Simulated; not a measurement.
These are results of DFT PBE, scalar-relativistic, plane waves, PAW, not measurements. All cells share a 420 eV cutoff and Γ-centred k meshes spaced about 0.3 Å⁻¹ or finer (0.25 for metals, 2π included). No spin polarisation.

All energies are static (0 K, no zero-point motion).

Compare these two cells of Zn₂S, each relaxed at this level.

A. Space group P4/nmm (No. 129), tetragonal, a = 3.512 Å, c = 8.484 Å. Zn on its first site is surrounded by 4 S at 2.49 Å and 1 S at 2.73 Å; Zn on its second site is surrounded by 1 S at 2.46 Å and 4 Zn at 2.59 Å; around S lie 5 Zn at 2.46–2.49 Å and 1 Zn at 2.73 Å.

B. Space group Pnma (No. 62), orthorhombic, a = 9.090 Å, b = 3.994 Å, c = 6.327 Å. Zn on its first site is surrounded by 1 S at 2.39 Å, 1 Zn at 2.43 Å, 4 Zn at 2.75–2.86 Å and 2 S at 3.00 Å; Zn on its second site has 3 S at 2.43–2.51 Å, 1 Zn at 2.43 Å, 2 Zn at 2.86 Å and 2 Zn at 3.02 Å; S is surrounded by 4 Zn at 2.39–2.51 Å and 2 Zn at 3.00 Å.

Task: Which would you expect to be lower, and how large is the difference?

Result: B is lower, by 20 meV/atom. A has space group P4/nmm (No. 129), 17.4 Å³/atom and no gap on its mesh; B has space group Pnma (No. 62), 19.1 Å³/atom and a gap of 0.25 eV. Counting S atoms around Zn (those within 1.25 times the shortest such distance or 1.15 times the sum of covalent radii; a plus sign parts nearer from farther groups; a slash parts the counts of unlike sites), A has Zn 1/4+1 and B has Zn 1/3. Both come from trial cells of a structure search, whose lowest cell (C2, 19.8 Å³/atom) lies 135 meV/atom below the lower of the two.

The k mesh leaves some 4 meV/atom of noise in the energy of each metallic cell. No dispersion correction is applied, so the spacing and binding between layers, chains or molecules are poorly described (Pnma), and this can change margins and order among such cells. Kohn–Sham gaps at this level usually fall short of measured ones. Small gaps are read on the mesh alone, and bands can cross between its points. Cells relaxed within their symmetry can be saddle points. Some candidate types were left out of the draw beforehand, so a known form may be missing.

The preference for B is modest and probably reflects how the two cells accommodate the electrons left over in a zinc-rich sulfide. With sulfur as sulfide, zinc averages the oxidation state +I, one 4s electron per atom. In B each Zn has a single close Zn partner at 2.43 Å, which suggests Zn₂²⁺-like pairs with a filled 4s-derived σ bonding level, in keeping with the small gap. In A the metal contacts are confined to one site, with 4 Zn at 2.59 Å, while the other is surrounded by sulfur. This looks more like Zn(0) layers alternating with Zn(II) sulfide, and delocalised s–p states in the zinc layers would account for the missing gap. A's denser packing evidently does not make up for the loss of localised pair bonds and of the shortest Zn–S contacts.

Neither cell is the ground state of this composition, since the C2 cell lies well below both, and nothing here tests Zn₂S against disproportionation into ZnS and zinc metal.

Cost: 3 of the runs behind this (PBE cell relaxation; inputs of 6 to 12 atoms) took 93 s to 8.4 min of wall time each, on 1 to 4 threads of Arm Neoverse V2. Launch command of the longest: `dft run input.yaml --threads 1 --pin off --max-ram 2560MiB --backend cpu --events-out ev --progress --plain --runs-dir out`. The hosts were shared, and the program was a development build.
